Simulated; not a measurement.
**CrB-type GdSi**

Level of theory: DFT, PBE, scalar-relativistic, collinear spin; plane waves to 420 eV with PAW datasets, 10×10×8 k-mesh, Gaussian smearing of 0.05 eV. The datasets are the program's generated set soft_2.

```xyz
4
Lattice="2.1474 -5.3637 0.0000 2.1474 5.3637 0.0000 0.0000 0.0000 3.8760" Properties=species:S:1:pos:R:3 pbc="T T T"
Gd    2.1474   -3.8396    0.9690
Gd    2.1474    3.8396    2.9070
Si    2.1474   -0.7822    0.9690
Si    2.1474    0.7822    2.9070
```

This is a trial structure; measured cells of the compound in the Crystallography Open Database are in space group Pnma.

Magnetic state: ferromagnetic, site spin moments Gd 7.07 μB.

The cell is relaxed to zero pressure at this level.

Path: Γ–Y–C0 | Σ0–Γ–Z–A0 | E0–T–Y | Γ–S–R–Z–T, with Γ = (0.000, 0.000, 0.000), Y = (-0.500, 0.500, 0.000), C0 = (-0.290, 0.710, 0.000), Σ0 = (0.290, 0.290, 0.000), Z = (0.000, 0.000, 0.500), A0 = (0.290, 0.290, 0.500), E0 = (-0.290, 0.710, 0.500), T = (-0.500, 0.500, 0.500), S = (0.000, 0.500, 0.000), R = (0.000, 0.500, 0.500) in reciprocal vectors of the calculation's cell.

Is it a metal or an insulator, and if it has a gap, where are the band edges on this path?

A metal: bands cross the Fermi level.

Levels between -3 and 5 eV from the Fermi level at the path's named points:
| point | spin | below E_F (eV) | above E_F (eV) |
| --- | --- | --- | --- |
| Γ | up | -2.83 -2.27 -1.69 -1.61 | 0.09 0.77 1.45 2.27 2.46 2.92 2.97 3.05 3.39 4.93 5.00 |
| Γ | down | -2.41 -2.17 -1.78 -1.08 | 0.29 0.45 0.53 0.58 0.64 0.66 0.73 0.76 0.77 0.79 0.80 0.91 0.91 0.92 1.19 1.89 2.58 3.26 3.32 3.58 3.61 3.91 4.05 |
| Y | up | -2.17 -2.07 -1.91 -1.42 -0.85 | 1.34 1.49 2.05 2.18 2.26 2.89 3.57 3.71 4.05 4.22 4.51 |
| Y | down | -1.99 -1.97 -1.95 -0.76 -0.74 | 0.21 0.62 0.62 0.68 0.68 0.68 0.69 0.82 0.85 0.87 0.89 0.92 1.02 1.05 2.31 2.42 2.82 2.96 3.26 3.48 4.56 4.58 4.91 |
| C0 and Σ0 | up | -2.48 -2.27 -1.82 | 0.31 0.36 1.11 1.28 1.83 2.34 3.45 4.03 4.30 4.54 |
| C0 and Σ0 | down | -2.42 -2.01 -1.64 | 0.35 0.46 0.61 0.61 0.68 0.71 0.75 0.78 0.81 0.82 0.83 0.84 0.89 0.89 1.23 1.43 1.70 2.23 2.85 3.30 4.43 4.84 |
| Z | up | -2.95 -2.95 -2.25 -2.25 -1.20 -1.20 | 2.91 2.91 3.39 3.39 4.74 4.74 4.86 4.86 |
| Z | down | -2.87 -2.87 -1.96 -1.96 -0.48 -0.48 | 0.64 0.64 0.67 0.67 0.75 0.75 0.82 0.82 0.85 0.85 0.88 0.88 0.94 0.94 3.73 3.73 4.24 4.24 |
| A0 and E0 | up | -1.95 -1.95 -0.53 -0.53 | 2.26 2.26 3.69 3.69 4.75 4.75 |
| A0 and E0 | down | -1.66 -1.66 | 0.34 0.34 0.57 0.57 0.74 0.74 0.78 0.78 0.80 0.80 0.83 0.83 0.87 0.87 0.88 0.88 3.04 3.04 4.47 4.47 |
| T | up | -1.66 -1.66 -0.27 -0.27 | 1.21 1.21 1.70 1.70 4.59 4.59 |
| T | down | -1.57 -1.57 | 0.07 0.07 0.55 0.55 0.67 0.67 0.71 0.71 0.84 0.84 0.88 0.88 0.93 0.93 1.07 1.07 2.19 2.19 2.66 2.66 |
| S | up | -2.96 -2.44 -1.74 | 0.07 0.46 1.19 2.07 2.19 2.75 3.13 3.27 3.66 |
| S | down | -2.44 -2.41 -1.60 | 0.43 0.55 0.57 0.63 0.65 0.75 0.76 0.79 0.82 0.82 0.84 0.85 0.85 0.94 0.95 1.41 1.91 2.93 3.01 3.68 4.09 4.29 4.43 |
| R | up | -2.20 -2.20 -0.61 -0.61 | 2.98 2.98 3.43 3.43 4.66 4.66 |
| R | down | -2.94 -2.94 -1.88 -1.88 | 0.26 0.26 0.65 0.65 0.75 0.75 0.77 0.77 0.81 0.81 0.83 0.83 0.84 0.84 0.87 0.87 3.82 3.82 4.15 4.15 |

Without a U the 4f levels of Gd lie too near the Fermi level, so their share of the states there, and what hangs on it, is overstated. For elements this heavy, spin–orbit coupling would shift levels and gaps; it isn't included here. The run wasn't fully tested for a lower electronic state. Site moments are of spin, integrated over atomic spheres. The moments were started parallel, and the real magnetic order may be another.

Run time: a run of the calculation behind this (4 atoms in its input, 3 SCF iterations) needed 2.3 min of wall time on 2 threads of Arm Neoverse V2, with a peak memory of 2 GiB. Launch command: `dft run input.yaml --threads 2 --pin off --max-ram 2662MiB --backend cpu --events-out ev --progress --plain --runs-dir out`. The host was shared with other jobs. The program was a development build.
